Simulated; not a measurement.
Level of theory: DFT PBE, scalar-relativistic, plane waves, PAW. All cells share a 420 eV cutoff and Γ-centred k meshes spaced at most about 0.3 Å⁻¹ (about 0.25 or finer for metals, 2π included). No spin polarisation in the final relaxations.

These are static total energies at zero pressure. All come from trial cells, and lower structures may exist.

**Question.** Which of these relaxed structures of GaAs is the lowest in energy?
A.

```
Ga As
1.0
     3.81708    0.00000    0.00000
     0.00000    3.81708    0.00000
     0.00000    0.00000    6.81541
Ga As
2 2
Direct
  0.50000 0.00000 0.00000
  0.00000 0.50000 0.50000
  0.00000 0.00000 0.25000
  0.00000 0.00000 0.75000
```

B.

```
Ga As
1.0
     0.00000    2.69595    2.69595
     2.69595    0.00000    2.69595
     2.69595    2.69595    0.00000
Ga As
1 1
Cartesian
  0.0000 0.0000 0.0000
  2.6959 2.6959 2.6959
```

**Answer.** B. It has the rock salt type, space group Fm-3m (No. 225); the next, A, with space group P4_2/mmc (No. 131), lies 221 meV/atom higher. Counting As atoms around Ga (those within 1.25 times the shortest such distance or 1.15 times the sum of covalent radii), the lowest has Ga 6 and the next has Ga 4.

Cells relaxed within their symmetry can be saddle points. The part of the Crystallography Open Database at hand lists GaAs in space group No. 216, which no cell shown has. Some types were kept out of the candidates beforehand, so the set may lack a known form.

Time and hardware: of two of the runs behind this (PBE cell relaxation; inputs of 2 to 4 atoms), the shorter took 20 s of wall time and the longer 2.5 min, on one thread of AMD EPYC 7R43 (Zen 3) or Intel Xeon Platinum 8375C (Ice Lake). Launch command: `dft run input.yaml --threads 1 --pin off --max-ram 2048MiB --backend cpu --events-out ev --progress --plain --runs-dir out`. The hosts were shared, and the program was a development build.
